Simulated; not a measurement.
Os, A15: geometry optimisation

Computed with an electronic-structure code, DFT, PBE, plane waves (420 eV) with PAW, scalar-relativistic.

k-point mesh 5×5×5, Fermi-Dirac smearing 0.1 eV, no spin polarisation. Cell and atoms relax.

Starting structure:

```yaml
crystal:
  lattice:
    - [4.8192990678, 0.0, 0.0]
    - [0.0, 4.8192990678, 0.0]
    - [0.0, 0.0, 4.8192990678]
  atoms:
    - { symbol: Os, position: [0.0, 0.0, 0.0] }
    - { symbol: Os, position: [0.5, 0.5, 0.5] }
    - { symbol: Os, position: [0.25, 0.0, 0.5] }
    - { symbol: Os, position: [0.75, 0.0, 0.5] }
    - { symbol: Os, position: [0.5, 0.25, 0.0] }
    - { symbol: Os, position: [0.5, 0.75, 0.0] }
    - { symbol: Os, position: [0.0, 0.5, 0.25] }
    - { symbol: Os, position: [0.0, 0.5, 0.75] }
hamiltonian:
  xc: pbe
  pseudopotentials:
    kind: paw
    paw:
      Os: "pseudopotentials/Os.paw"
basis:
  ecutwfc: 420
  fft_grid_basis: typed
kpoints:
  mp_grid: { grid: [5, 5, 5], shift: [0, 0, 0] }
magnetization:
  spin_polarized: false
scf:
  occupations: { method: fermi_dirac, width: 0.1 }
relax:
  max_steps: 60
  f_tol: 0.01
  cell: {}
```

Problem. The pressure at the start is 23.2 GPa. By how much does the volume change?

Solution. From 13.99 to 14.81 Å³ per atom, 5.8 %. The final cell has a = 4.911 Å.

Problem. How much energy does the relaxation gain?

Solution. 55.9 meV per atom.

Run time: the PBE relaxation behind this (8 atoms in its input) needed 31 s on 2 threads (processor not recorded). The program was a development build.
